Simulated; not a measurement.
# Levels of theory for Rb₂O (antifluorite)

All numbers come from a plane-wave code. Calculated for a static, non-magnetic cell.

Structure: Rb₂O (antifluorite), at its r2SCAN minimum. It is cubic, Fm-3m (No. 225); conventional cell a = 6.749 Å, 25.62 Å³ an atom. Around O lie 8 Rb at 2.92 Å; around Rb lie 4 O at 2.92 Å.

```
CELL_PARAMETERS angstrom
0.00000 3.37467 3.37467
3.37467 0.00000 3.37467
3.37467 3.37467 0.00000
ATOMIC_POSITIONS crystal
O 0.00000 0.00000 0.00000
Rb 0.25000 0.25000 0.25000
Rb 0.75000 0.75000 0.75000
```

On this one geometry the levels give:
```tsv
level	k mesh	gap (eV)	kind	edges	least direct gap (eV)	rough cost
LDA	6×6×6	1.28	indirect	X → Γ	1.96	4 core-seconds
PBE	6×6×6	1.49	indirect	X → Γ	2.15	6 core-seconds
PBE+SOC	6×6×6	1.48	indirect	X → Γ	2.14	18 core-seconds
r2SCAN	6×6×6	1.82	indirect	X → Γ	2.47	9 core-seconds
r2SCANh	4×4×4	2.50	indirect	X → Γ	3.17	110 core-seconds
HSE06	4×4×4	2.68	indirect	X → Γ	3.36	80 core-seconds
HSE06+SOC	4×4×4	2.68	indirect	X → Γ	3.34	5 core-minutes
DDH-PBE0	4×4×4	3.69	indirect	X → Γ	4.37	110 core-seconds
PBE0	4×4×4	3.40	indirect	X → Γ	4.08	80 core-seconds
Hartree-Fock	4×4×4	9.55	indirect	X → Γ	10.26	100 core-seconds
G0W0@PBE (229 empty bands, 120 eV, 4×4×4)	4×4×4	2.42	–	X → Γ (mesh)	–	2.2 core-minutes
G0W0@PBE (569 empty bands, 220 eV, 4×4×4)	4×4×4	2.57	–	X → Γ (mesh)	–	20 core-minutes
```
PBE: smearing of 0.02 eV; the others have fixed occupations.
Wave cutoffs: 420 eV, 500 eV (r2SCAN, r2SCANh).
The G0W0 gap is PBE's gap over the path plus the quasiparticle shift read on the mesh. No extrapolation in bands, cutoff or mesh was made for G0W0.
Costs come from shared machines and give only the order; PBE's includes the band path.

The HSE06 gap is indirect, 2.68 eV (X to Γ), below the direct gap of 3.36 eV at Γ. Spin-orbit coupling changes the PBE gap by -0.01 eV, to 1.48 eV; at Γ the threefold valence level splits into a fourfold and a twofold level 0.032 eV apart, the fourfold one on top. Spin-orbit coupling changes the HSE06 gap by -0.01 eV, to 2.68 eV; at Γ the threefold valence level splits into a fourfold and a twofold level 0.046 eV apart, the fourfold one on top.

Taking G0W0@PBE (569 empty bands, 220 eV, 4×4×4), 2.57 eV, as the yardstick (a computed one, not at the basis limit), r2SCANh comes nearest, -0.07 eV off, at about 12 times r2SCAN's cost; G0W0 itself took about 130 times r2SCAN's cost. The others: HSE06 +0.11, r2SCAN -0.75, PBE0 +0.83, PBE -1.08, DDH-PBE0 +1.12, LDA -1.29, Hartree-Fock +6.98 eV. The yardstick still moved by +0.15 eV in its last step of bands and cutoff, so this order can change. r2SCAN covers 28 % of the step from PBE to HSE06, while HSE06 needs about 9 times r2SCAN's cost (on a coarser mesh). Spin-orbit coupling moves the least or the direct gap by up to 0.02 eV, so it can be left out where a tenth of an eV counts. All these functionals give a gap of the same kind, indirect.

r2SCAN (ground state on 6×6×6): ε∞: 3.23 in all directions. Born charges, averaged over directions: O -2.11, Rb +1.06 e. PBE (ground state on 6×6×6): The clamped-ion dielectric constant comes out as 3.50 in all directions. Born charges, averaged over directions: O -2.10, Rb +1.05 e.

On the PBEsol cell (a = 6.690 Å), with PBEsol: The zone-centre optical frequencies run from 106 to 173 cm⁻¹, none imaginary (the rest of the zone wasn't tested). With the long-range field the highest mode reaches 293 cm⁻¹. The electronic dielectric tensor ε∞ is 3.58 in all directions. With the ions relaxed, ε⁰ is 10.2 in all directions. Born charges, averaged over directions: O -2.11, Rb +1.05 e.

Only the levels marked +SOC include spin-orbit coupling.

The meshes of the hybrids are coarse, so their gaps aren't converged to the digits shown.
